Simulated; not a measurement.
## Computed properties of CaBr2 (2H monolayer)

All numbers come from a PAW code. (Calculated; non-magnetic; the phase may be known or hypothetical.)

The cell is CaBr2 (2H monolayer); cell and atoms were relaxed with r2SCAN. In-plane lattice: a = 4.077 Å, b = 4.077 Å, γ = 120.0°; thickness between the outer nuclei 3.50 Å. Around Ca lie 6 Br at 2.93 Å; around Br lie 3 Ca at 2.93 Å.

```yaml
crystal:
  lattice:
    - [4.07719, 0.00000, 0.00000]
    - [-2.03860, 3.53095, 0.00000]
    - [0.00000, 0.00000, 31.18656]
  atoms:
    - { symbol: Ca, position: [0.33333, 0.66667, 0.28859] }
    - { symbol: Br, position: [0.66667, 0.33333, 0.34474] }
    - { symbol: Br, position: [0.66667, 0.33333, 0.23243] }
```
Periodic in the plane only; c spans the vacuum.

Relaxed lattice by functional, symmetry kept:
```csv
functional,k mesh,a (Å),thickness (Å)
PBE,12×12×1,4.108,3.51
r2SCAN,6×6×1,4.077,3.50
PBEsol,6×6×1,4.023,3.48
LDA,6×6×1,3.943,3.46
HSE06,6×6×1,4.101,3.49
```

On this one geometry the levels give:
```
    level   k mesh  gap (eV)      kind           edges  least direct gap (eV)
      LDA  12×12×1      4.03  indirect  M–K (0.25) → M                   4.03
      PBE  12×12×1      4.23    direct               M                   4.23
  PBE+SOC  12×12×1      4.12  indirect           Γ → M                   4.18
   r2SCAN  12×12×1      4.68  indirect  M–K (0.25) → M                   4.68
  r2SCANh    6×6×1      5.40  indirect  M–K (0.25) → M                   5.40
    HSE06    6×6×1      5.47  indirect  M–K (0.25) → M                   5.47
HSE06+SOC    6×6×1      5.34  indirect           Γ → M                   5.42
     PBE0    6×6×1      6.20  indirect  M–K (0.25) → M                   6.21
```
PBE: smearing of 0.02 eV; the others have fixed occupations.
Wave cutoffs: 420 eV, 500 eV (r2SCAN, r2SCANh).
Points off the special ones are mesh points or PBE's searched band edges, reused at the other levels. Set aside, since their points miss a band edge that the other levels read or their mesh is too coarse: LC-ωPBE.

The HSE06 gap is indirect, 5.468 eV (M–K (0.25 of the way from M) to M), below the direct gap of 5.469 eV at M. Least and direct gap differ so little that the kind isn't settled. Spin-orbit coupling changes the PBE gap by -0.11 eV, to 4.12 eV, and turns it indirect. Spin-orbit coupling changes the HSE06 gap by -0.13 eV, to 5.34 eV.

r2SCAN covers 36 % of the step from PBE to HSE06. Spin-orbit coupling moves the least or the direct gap by up to 0.13 eV, so it has to be included where a tenth of an eV counts. Direct and least gap lie within 0.04 eV at some levels, so the kind of gap isn't settled.

Only the levels marked +SOC include spin-orbit coupling.

The meshes of the hybrids are coarse, so their gaps aren't converged to the digits shown.

Time and hardware: 13 timed runs behind this (inputs of 3 atoms) took 6.2 to 74 s of wall time each (median 30 s), on 2 threads of AMD EPYC 7R13 (Zen 3), plus one NVIDIA H100 GPU for 10 of the runs. Among them: LDA single point, 6.2 s on 2 threads; r2SCAN single point, 16 s on 2 threads; r2SCANh single point, 29 s on one NVIDIA H100 GPU, with 2 threads; r2SCAN relaxation, 34 s on one NVIDIA H100 GPU, with 2 threads; HSE06 single point, 53 s on one NVIDIA H100 GPU, with 2 threads; HSE06 relaxation, 70 s on one NVIDIA H100 GPU, with 2 threads. Each time covers all that its run computed. The hosts were shared, so the times are rough. The program was a development build.
